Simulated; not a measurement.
These are results of an electronic-structure code, DFT PBE, scalar-relativistic, plane waves, PAW, not measurements. The screen uses 420 eV, coarse Γ-centred meshes (up to 0.6 Å⁻¹ on the start cell), Gaussian smearing of 0.2 eV, tolerances of 0.08 eV/Å and 0.8 GPa and 16 steps at most, with the symmetry of each start kept. No spin polarisation. Energies are free energies per atom, good to about 0.1 eV/atom between metallic cells, end volumes are rough, and groups of ends are read at 0.1 Å.

Two unrelaxed guesses for Zn₂B₃:

Cell 1.

```yaml
crystal:
  lattice:
    - [2.48534, -2.30211, 0.00000]
    - [2.48534, 2.30211, 0.00000]
    - [0.00000, 0.00000, 8.75525]
  atoms:
    - { symbol: Zn, position: [0.64879, 0.78260, 0.25000] }
    - { symbol: Zn, position: [0.35121, 0.21740, 0.75000] }
    - { symbol: Zn, position: [0.21740, 0.35121, 0.25000] }
    - { symbol: Zn, position: [0.78260, 0.64879, 0.75000] }
    - { symbol: B, position: [0.67889, 0.67889, 0.00000] }
    - { symbol: B, position: [0.32111, 0.32111, 0.50000] }
    - { symbol: B, position: [0.32111, 0.32111, 0.00000] }
    - { symbol: B, position: [0.67889, 0.67889, 0.50000] }
    - { symbol: B, position: [0.00000, 0.00000, 0.00000] }
    - { symbol: B, position: [0.00000, 0.00000, 0.50000] }
```

Cell 2.

```yaml
crystal:
  lattice:
    - [1.50502, 0.86892, 6.77832]
    - [-1.50502, 0.86892, 6.77832]
    - [0.00000, -1.73785, 6.77832]
  atoms:
    - { symbol: Zn, position: [0.18800, 0.18800, 0.18800] }
    - { symbol: Zn, position: [0.59800, 0.59800, 0.59800] }
    - { symbol: B, position: [0.38900, 0.38900, 0.38900] }
    - { symbol: B, position: [0.80000, 0.80000, 0.80000] }
    - { symbol: B, position: [0.00000, 0.00000, 0.00000] }
```

Question: Compare their energies before and after the relaxation.

Answer: As given, cell 1 is lower by 0.51 eV/atom. Relaxed, cell 2 is lower by 0.18 eV/atom, so the order turns round. Cell 1 goes from Cmcm at 10.0 Å³/atom to Cmmm at 11.6 Å³/atom and gains 0.22 eV/atom. Cell 2 goes from R3m at 10.6 Å³/atom to R-3m at 10.5 Å³/atom and gains 0.91 eV/atom. The closest pair in cell 1 goes from B–B at 1.60 Å to B–B at 1.61 Å. The closest pair in cell 2 goes from Zn–B at 2.06 Å to B–B at 1.74 Å. At the end: counting B atoms around Zn (those within 1.25 times the shortest such distance or 1.15 times the sum of covalent radii; a plus sign parts nearer from farther groups; the shortest distance is added where it is long for a bond), cell 1 has Zn 2+2 from 2.4 Å and cell 2 has Zn 3+4 from 2.6 Å. Cell 1 holds B–B chains (shortest 1.61 Å); cell 2 holds B–B nets (shortest 1.74 Å). The lowest end among all the guesses of this search lies 0.21 eV/atom under the better of the two.

Of two of the runs behind this (PBE cell relaxation; inputs of 5 to 10 atoms), the shorter needed 56 s of wall time and the longer 70 s, on one thread of Arm Neoverse V1. Launch command: `dft run input.yaml --threads 1 --pin off --max-ram 2560MiB --backend cpu --events-out ev --progress --plain --runs-dir out`. The hosts were shared with other jobs. The program was a development build.
